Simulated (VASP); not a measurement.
Wanted: the native input for a VASP 6.6.1 run.

```yaml
Task: relaxation of cell and atoms
Functional: PBE
Potentials_or_basis: VASP PAW PBE potentials, release 64 (Ti_sv, Si)
Cutoff: 520 eV
k_mesh: 7 × 7 × 7
Occupations: gaussian, width 0.15 eV
Spin: no spin polarisation
Further_INCAR_settings: PREC = Normal; ALGO = Fast; EDIFF = 0.0001; IBRION = 2; EDIFFG = -0.08; NSW = 24; ISIF = 3
```

The structure of TiSi lies in POSCAR:

```
TiSi
1.0
    3.0291870700      0.0000000000      0.0000000000
    0.0000000000      3.0291870700      0.0000000000
    0.0000000000      0.0000000000      3.0291870700
Ti Si
1 1
Direct
    0.5000000000      0.5000000000      0.5000000000
    0.0000000000      0.0000000000      0.0000000000
```

The cell was built by a generator and needn't be a form met in nature.

One way to write it, as run:

INCAR

```
PREC     = Normal         # precision mode
ENCUT    = 520            # plane-wave cutoff, eV
EDIFF    = 1E-4           # SCF threshold, eV
ISMEAR   = 0              # smearing method
SIGMA    = 0.15           # smearing width, eV
LREAL    = F              # projectors in reciprocal space
LASPH    = T              # aspherical terms in the spheres
NELM     = 60             # most SCF steps
ALGO     = Fast           # electronic algorithm
ISIF     = 3              # what is computed and relaxed
LWAVE    = F              # write WAVECAR
LCHARG   = F              # write CHGCAR
GGA      = PE             # functional
IBRION   = 2              # ionic algorithm
NSW      = 24             # ionic steps
EDIFFG   = -0.08          # ionic threshold
KPAR     = 2
```

KPOINTS

```
regular mesh
0
Gamma
  7 7 7
```

Potentials or basis: VASP PAW PBE potentials, release 64 (Ti_sv, Si).

Run with:

```console
$ cat potpaw_PBE.64/Ti_sv/POTCAR potpaw_PBE.64/Si/POTCAR > POTCAR
$ mpirun -np 2 vasp_std > vasp.out
```

It gave:

The relaxed volume is 15.16 Å³/atom. The relaxed cell is a = 3.118 Å, b = 3.118 Å, c = 3.118 Å, α = 90.00°, β = 90.00°, γ = 90.00° and the space group after relaxing (to 0.05 Å) is Pm-3m (No. 221). The energy gained by relaxing is 47.5 meV/atom and the ionic steps are 3. The pressure after relaxing is 0.7 GPa. The band gap on the k mesh is none (metal or under the smearing width).

It took 11 s on 2 MPI ranks on AMD EPYC 9R45 (Zen 5), with other jobs on the host, peak memory 0.09 GiB a rank.
